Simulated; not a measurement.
Theory: DFT PBE, scalar-relativistic, plane waves, PAW. All cells share a 420 eV cutoff and Γ-centred k meshes spaced about 0.3 Å⁻¹ or finer (0.25 for metals, 2π included). No spin polarisation.

These are static total energies at zero pressure.

Two forms of Pd3PtSe4 were relaxed alike.

A.

```xyz
8
Lattice="3.7374 0.0000 0.0000 0.0000 5.3089 0.0000 0.0000 0.0000 7.4831" Properties=species:S:1:pos:R:3 pbc="T T T"
Pd    1.8687    2.6544    1.8799
Pd    0.0000    0.0000    3.7415
Pd    1.8687    2.6544    5.6031
Pt    0.0000    0.0000    0.0000
Se    0.0000    2.6544    3.7415
Se    1.8687    0.0000    5.7052
Se    0.0000    2.6544    0.0000
Se    1.8687    0.0000    1.7779
```

B.

```xyz
8
Lattice="5.2879 0.0000 0.0000 0.0000 5.2879 0.0000 0.0000 0.0000 5.2879" Properties=species:S:1:pos:R:3 pbc="T T T"
Pd    0.0000    2.6440    2.6440
Pd    2.6440    0.0000    2.6440
Pd    2.6440    2.6440    0.0000
Pt    0.0000    0.0000    0.0000
Se    2.6440    0.0000    0.0000
Se    2.6440    2.6440    2.6440
Se    0.0000    0.0000    2.6440
Se    0.0000    2.6440    0.0000
```

Question: Which arrangement of the elements on these sites is preferred, and by what margin?

Answer: A is lower, by 20 meV/atom. The two share one framework of sites and differ in which element sits where. A has Pd and Pt ordered on rock salt sites, space group Pmmm (No. 47), 18.6 Å³/atom and no gap on its mesh; B has Pd and Pt ordered on rock salt sites, space group Pm-3m (No. 221), 18.5 Å³/atom and no gap. Counting Se atoms around Pd and Pt (those within 1.25 times the shortest such distance or 1.15 times the sum of covalent radii), A and B both have Pd 6, Pt 6. In A, Pd on a site of symmetry mm2 is surrounded by 6 Se at 2.64–2.66 Å; around Pt lie 6 Se at 2.58–2.65 Å; around Se on a site of symmetry mmm lie 6 Pd at 2.64–2.65 Å; 3 more sites not described. In B, Pd is surrounded by 6 Se at 2.64 Å; Pt is surrounded by 6 Se at 2.64 Å; Se on a site of symmetry 4/mmm has 2 Pt at 2.64 Å and 4 Pd at 2.64 Å; 1 more site not described. Both come from trial cells of a structure search, whose lowest cell (P4_2/m, 20.5 Å³/atom) lies 159 meV/atom below the lower of the two.

The k mesh leaves some 4 meV/atom of noise in the energy of each metallic cell. Spin–orbit coupling, which can matter for Pt, is left out. Trial moments fell under 0.15 μB along the way in Pmmm and Pm-3m; another start might hold them. Cells relaxed within their symmetry can be saddle points.

Wall-clock times, where recorded: PBE single point (4 runs, 8 atoms), 12 to 23 s each; PBE cell relaxation (3 runs, 8 to 16 atoms), 22 s to 4.1 min each. They ran on one thread of AMD EPYC 9R45 (Zen 5). Launch command: `dft run input.yaml --threads 1 --pin off --max-ram 2560MiB --backend cpu --events-out ev --progress --plain --runs-dir out`. This isn't a like-for-like benchmark. The hosts were shared with other jobs. The program was a development build.
